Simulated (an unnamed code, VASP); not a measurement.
# One calculation of Fe, two programs

Contents of POSCAR:

```
Fe
1.0
    0.0000000000      1.7719589884      1.7719589884
    1.7719589884      0.0000000000      1.7719589884
    1.7719589884      1.7719589884      0.0000000000
Fe
1
Direct
    0.0000000000      0.0000000000      0.0000000000
```

The input INCAR.step1:

```
SYSTEM = Fe
PREC = Accurate
ENCUT = 520
ISMEAR = -1
SIGMA = 0.1
LREAL = .FALSE.
LASPH = .TRUE.
NELM = 60
NBANDS = 10
GGA = PE
ALGO = Normal
EDIFF = 1E-4
LWAVE = .TRUE.
LCHARG = .FALSE.
```

The input INCAR.step2:

```
SYSTEM = Fe
PREC = Accurate
ENCUT = 520
EDIFF = 1E-7
ISMEAR = -1
SIGMA = 0.1
LREAL = .FALSE.
LASPH = .TRUE.
NELM = 60
ALGO = Normal
ISIF = 2
LWAVE = .FALSE.
LCHARG = .TRUE.
METAGGA = R2SCAN
LMIXTAU = .TRUE.
LELF = .TRUE.
LVHAR = .TRUE.
NBANDS = 10
ISTART = 1
```

File KPOINTS:

```
Automatic mesh
0
G
  18 18 18
  0 0 0
```

Input for the unnamed code:

```yaml
crystal:
  lattice:
    - [0.0, 1.7719589884, 1.7719589884]
    - [1.7719589884, 0.0, 1.7719589884]
    - [1.7719589884, 1.7719589884, 0.0]
  atoms:
    - { symbol: Fe, position: [0.0, 0.0, 0.0] }
hamiltonian:
  xc: r2scan
  pseudopotentials:
    kind: paw
    paw:
      Fe: "pseudopotentials/Fe.paw"
basis:
  ecutwfc: 500
  fft_grid_basis: typed
kpoints:
  mp_grid: { grid: [18, 18, 18], shift: [0, 0, 0] }
magnetization:
  spin_polarized: false
scf:
  occupations: { method: fermi_dirac, width: 0.1 }
  lower_state_search: "off"
output:
  stress: true
  write_density: true
  write_potential: true
  elf: true
  volumetric_format: npy
```

Alike in both runs: task single point; functional r2SCAN; k mesh 18 × 18 × 18; occupations fermi-dirac, width 0.1 eV; no spin polarisation.

|  | VASP | unnamed code |
| --- | --- | --- |
| version | VASP 6.6.1 | unnamed code |
| potentials or method | VASP PAW PBE potentials, release 64 (Fe) | plane waves (500 eV) with PAW, scalar-relativistic |
| plane-wave cutoff (eV) | 520 | 500 |
| valence electrons in the cell | 8 | 16 |

```tsv
	VASP	unnamed code	unnamed code less VASP
pressure (GPa)	-26.8	-27.5	-0.67
```

With one functional, cell and mesh, what is left measures potentials, basis and numerics. The two sets of potentials don't hold the same shells in valence.

Caveats: so large a pressure means that the cell lies far from this level's equilibrium, or that cutoff or potentials fall short (VASP); the potentials were made for another functional, which shifts forces and pressure (VASP); the run has no spin polarisation. Spin polarisation is off, so any magnetic state and its effect on volume and gap are missing.

How long it took:

- unnamed code: 11 s of wall time on 1 thread of an Intel Xeon Platinum 8259CL (Skylake/Cascade Lake), started by `dft run input.yaml --threads 1 --pin off --max-ram 3584MiB --backend cpu --events-out ev --progress --plain --runs-dir out`.

Each run was timed once on a shared host, so it is rough. A time includes anything else that the run computed. The unnamed code was a development build. These times show the scale of the cost.
